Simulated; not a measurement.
The calculation used an electronic-structure code, DFT PBE, scalar-relativistic, plane waves, PAW. All cells share a 420 eV cutoff and Γ-centred k meshes spaced at most about 0.3 Å⁻¹ (about 0.25 or finer for metals, 2π included). No spin polarisation.

Each guess is relaxed in cell and atoms at zero pressure, on a coarse mesh first where it starts far from rest and then on a converged one. The steps can't lower the symmetry of the start, but it can rise. Energies are static (0 K, no zero-point motion).

Two unrelaxed guesses for Zr2Ti3N5:

A. (collinear spin from parallel moments)

```cif
data_structure
_symmetry_space_group_name_H-M 'I4/mmm'
_symmetry_Int_Tables_number 139
_cell_length_a 3.3085
_cell_length_b 3.3085
_cell_length_c 23.3949
_cell_angle_alpha 90.000
_cell_angle_beta 90.000
_cell_angle_gamma 90.000
_cell_volume 256.09
loop_
_atom_site_label
_atom_site_type_symbol
_atom_site_symmetry_multiplicity
_atom_site_Wyckoff_symbol
_atom_site_fract_x
_atom_site_fract_y
_atom_site_fract_z
_atom_site_occupancy
Zr1 Zr 4 e 0.00000 0.00000 0.20000 1
Ti1 Ti 2 a 0.00000 0.00000 0.00000 1
Ti2 Ti 4 e 0.50000 0.50000 0.10000 1
N1 N 4 e 0.00000 0.00000 0.10000 1
N2 N 4 e 0.50000 0.50000 0.20000 1
N3 N 2 b 0.50000 0.50000 0.00000 1
```

B. (collinear spin from parallel moments)

```cif
data_structure
_symmetry_space_group_name_H-M 'R-3m:H'
_symmetry_Int_Tables_number 166
_cell_length_a 3.3085
_cell_length_b 3.3085
_cell_length_c 40.5211
_cell_angle_alpha 90.000
_cell_angle_beta 90.000
_cell_angle_gamma 120.000
_cell_volume 384.13
loop_
_atom_site_label
_atom_site_type_symbol
_atom_site_symmetry_multiplicity
_atom_site_Wyckoff_symbol
_atom_site_fract_x
_atom_site_fract_y
_atom_site_fract_z
_atom_site_occupancy
Zr1 Zr 6 c 0.33333 0.66667 0.26667 1
Ti1 Ti 6 c 0.00000 0.00000 0.20000 1
Ti2 Ti 3 a 0.00000 0.00000 0.00000 1
N1 N 6 c 0.00000 0.00000 0.30000 1
N2 N 6 c 0.66667 0.33333 0.23333 1
N3 N 3 b 0.33333 0.66667 0.16667 1
```

Question: Do they relax into the same structure? If not, which is lower?

Answer: No. B ends lower, by 13 meV/atom. A: I4/mmm at 12.8 Å³/atom → I4/mmm at 10.7 Å³/atom; B: R-3m at 12.8 Å³/atom → R-3m at 10.6 Å³/atom. Counting N atoms around Ti and Zr (those within 1.25 times the shortest such distance or 1.15 times the sum of covalent radii, 1.27 where that leaves under three), the end of A and the end of B both have Zr 6, Ti 6. End of A. Conventional cell: a = 3.127 Å, c = 21.955 Å. Zr is surrounded by 5 N at 2.20–2.21 Å, 1 N at 2.38 Å, 8 Zr at 3.13–3.26 Å and 4 Ti at 3.14 Å; Ti on a site of symmetry 4/mmm has 2 N at 2.09 Å and 4 N at 2.21 Å; around N on a site of symmetry 4mm lie 1 Ti at 2.09 Å, 1 Zr at 2.20 Å and 4 Ti at 2.21 Å; 3 more sites not described. End of B. Conventional cell: a = 3.112 Å, c = 37.954 Å. Around Zr lie 6 N at 2.26 Å, 6 Zr at 3.11 Å and 6 Ti at 3.13–3.14 Å; around Ti on a site of symmetry 3m lie 6 N at 2.16 Å, 9 Ti at 2.98–3.11 Å and 3 Zr at 3.14 Å; N on a site of symmetry 3m has 3 Ti at 2.16 Å and 3 Zr at 2.26 Å; 3 more sites not described.

Ends held by symmetry can be saddle points. The k mesh leaves some 4 meV/atom of noise in the energy of each metallic cell. A magnetic state wasn't ruled out in cells without spin, among them I4/mmm.
